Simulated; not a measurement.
Input

```yaml
crystal:
  lattice:
    - [0.0, 2.7369940596, 2.7369940596]
    - [2.7369940596, 0.0, 2.7369940596]
    - [2.7369940596, 2.7369940596, 0.0]
  atoms:
    - { symbol: Rh, position: [0.125, 0.125, 0.125] }
    - { symbol: Rh, position: [0.875, 0.875, 0.875] }
hamiltonian:
  xc: revpbe
  pseudopotentials:
    kind: paw
    paw:
      Rh: "pseudopotentials/Rh.paw"
basis:
  ecutwfc: 420
  fft_grid_basis: typed
kpoints:
  mp_grid: { grid: [11, 11, 11], shift: [0, 0, 0] }
magnetization:
  spin_polarized: false
scf:
  occupations: { method: fermi_dirac, width: 0.1 }
  lower_state_search: "off"
output:
  stress: true
```

Output

```
Engine: dft, aarch64-unknown-linux-gnu
Pseudopotentials: kind: paw
Pseudopotential: Rh, paw, valence charge 17, recommended cutoff 420 eV (normal) 
Functional definition: revPBE
  parameter kappa = 1.245
  parameter beta = 0.06672455060314922
  exchange = pbe_x(kappa = kappa, mu = beta*pi^2/3)
  correlation = pbe_c(beta = beta)
Crystal: 2 atoms, lattice volume = 41.006 Å³
Basis set: ecut = 420 eV, 821 PW (Γ)
Bands: 21, of which v1, the nominal top of the filled ones, is band 17 counted from 1 (16 counted from 0)
Symmetry: 48 space group operations
Space group: Fd-3m (ITA 227), of the structure as read, at distance tolerance 3.4e-5 Å
k-points: 56 of 1331
Non-local potential: Rh, projectors of the file, l = 0: 3, l = 1: 2, l = 2: 2, l = 3: 1
PAW form: soft (Blöchl's): semilocal exchange-correlation on the pseudo side does not see the compensation charge
PAW frozen core: Rh, regenerated for the run's functional, and the local potential with it (the file was generated under x = pbe(κ = 0.804, μ = 0.2195149727645171), c = pbe(β = 0.06672455060314922))
PAW one-centre angular grid: Rh, 590 points (default); XC on 64 Gauss nodes
Initial density: superposition of atomic densities (neutral atoms: chi_scale 0, normalization atom), corrected by the library's trained network
Initial wavefunctions: pseudopotential atomic-orbital guess
Functional: x = revpbe(κ = 1.245, μ = 0.2195149727645171), c = pbe(β = 0.06672455060314922)
SCF iter   1: F=—  HF=-12814.355978 eV  |F-HF|=—  |Δ(HF+E_count)|=         —  Δρ=1.06e-2  dr2=3.96e-2  ethr=1.77e-3  ⟨swp⟩=5.9  Hψ=5089  notcnv=0
SCF iter   2: F=—  HF=-12814.354870 eV  |F-HF|=—  |Δ(HF+E_count)|=   1.11e-3  Δρ=7.08e-3  dr2=1.49e-2  ethr=1.16e-4  ⟨swp⟩=3.0  Hψ=2697  notcnv=0
SCF iter   3: F=—  HF=-12814.352036 eV  |F-HF|=—  |Δ(HF+E_count)|=   2.83e-3  Δρ=8.86e-4  dr2=3.56e-4  ethr=4.38e-5  ⟨swp⟩=2.8  Hψ=2160  notcnv=0
SCF iter   4: F=—  HF=-12814.352099 eV  |F-HF|=—  |Δ(HF+E_count)|=   6.29e-5  Δρ=1.71e-4  dr2=1.24e-5  ethr=1.05e-6  ⟨swp⟩=2.0  Hψ=1672  notcnv=0
SCF iter   5: F=—  HF=-12814.352109 eV  |F-HF|=—  |Δ(HF+E_count)|=   1.03e-5  Δρ=1.87e-5  dr2=1.49e-7  ethr=3.65e-8  ⟨swp⟩=2.0  Hψ=1697  notcnv=0
SCF iter   6: F=-12814.352109 eV  HF=-12814.352109 eV  |F-HF|=2.52e-9  |Δ(HF+E_count)|=   1.69e-7  Δρ=2.18e-6  dr2=1.52e-9  ethr=2.94e-10  ⟨swp⟩=4.1  Hψ=3914  notcnv=0
SCF 1 converged in 6 iterations: F = -12814.352109 eV  dr2 = 1.52e-9
SCF converged after 6 iterations
Free energy (F): -12814.352109 eV
Harris-Foulkes:  -12814.352109 eV  (|F-HF|=2.52e-9)
Internal energy: -12814.247537 eV  (E = F + TS)
E sigma→0 (E₀):  -12814.299823 eV
Entropy (-TS):   -0.104572 eV (-52.286 meV/atom)
Fermi energy:    13.734159 eV
--- Per-component energies (eV) ---
  E_band       = -465.852757
  E_kinetic    = 1144.551051
  E_local      = -4671.652101  (includes V_loc(G=0)·N_el)
  E_nonlocal   = 712.578566
  E_hartree    = 1722.713831
  E_xc         = -441.160999
  E_vxc        = -552.825154  (∫ρ·V_xc dr)
  E_paw        = -7185.917025  (= ΣΔE_a)
  E_vpaw       = -543.934216  (= ΣTr[D̂ρ^β])
  E_aug_tail   = 0.001776  (compensation charges beyond the density's cutoff)
  E_ewald      = -4095.212912
  E_core_change = -0.149725  (= ΣΔE_core)
  E_smearing   = -0.104572  (= −TS)
  E_closure    = 0.000000  (closes the sum)
  Σ components = -12814.352109   (vs F -12814.352109, Δ=0.00e0)
--- Stress (GPa, compression-positive) ---
        5.276761      -0.000000       0.000000
        0.000000       5.276761       0.000000
       -0.000000      -0.000000       5.276761
  P = ⅓ Tr σ = 5.2768 GPa (52.768 kbar)
```

Command:

```sh
dft run input.yaml --threads 2 --pin off --max-ram 5120MiB --backend cpu --events-out ev --progress --plain --runs-dir out
```

On 2 threads of Arm Neoverse V2 (shared host) this took about 1 s of wall time and 1.9 s of CPU time.
